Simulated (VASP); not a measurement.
ZnCdTeSe (an interface model):

```
Cd Se Zn Te
1.0
     4.30557    0.00000    0.00000
     0.00000    6.08900    0.00000
     0.00000    0.00000   17.15766
Cd Se Zn Te
4 4 4 4
Direct
  0.00000 0.01654 0.00005
  0.50000 0.52201 0.12256
  0.00000 0.02201 0.25244
  0.50000 0.51654 0.37495
  0.50000 0.26822 0.99757
  0.00000 0.77086 0.12677
  0.50000 0.27086 0.24823
  0.00000 0.76822 0.37743
  0.00000 0.98217 0.49790
  0.50000 0.48066 0.62735
  0.00000 0.98066 0.74765
  0.50000 0.48217 0.87710
  0.50000 0.22977 0.50255
  0.00000 0.72976 0.62298
  0.50000 0.22976 0.75202
  0.00000 0.72977 0.87245
```

The cell was built by a generator and needn't be a form met in nature.

Base run:

* Program: VASP 6.6.1
* Functional: PBE
* Potentials or basis: VASP PAW PBE potentials, release 64 (Cd, Se, Zn, Te)
* Cutoff: 520 eV
* k mesh: 6 × 4 × 1
* Occupations: gaussian, width 0.02 eV
* Spin: no spin polarisation

Its results: band gap on the k mesh 0.65 eV, direct; pressure 2.8 GPa; largest force 0.030 eV/Å.

Q: The run is repeated on the same cell with these changes: functional from PBE to r2SCAN; further incar settings from LREAL = Auto; ALGO = Fast; EDIFF = 1e-07; NBANDS = 86 to LREAL = Auto; ALGO = Normal; EDIFF = 1e-07; NBANDS = 86. What comes out?

A: Band gap on the k mesh 1.12 eV, direct; pressure 1.2 GPa; largest force 0.060 eV/Å.

Caveats: spin-orbit coupling is left out, which moves the levels of the heavy elements; the PAW data sets were made with another functional, which shifts forces and pressure a little (some runs).

A k mesh can miss the band edges.

Not every run made on this cell is shown here.

Wall times with 16 atoms in the input: PBE single point, 15 min; r2SCAN single point, 54 min. They ran on one MPI rank of Intel Xeon Platinum 8375C (Ice Lake). Launch command: `mpirun -np 1 vasp_std > vasp.out`. The times give a sense of scale, and aren't a controlled comparison. The hosts were shared, so the times are rough.
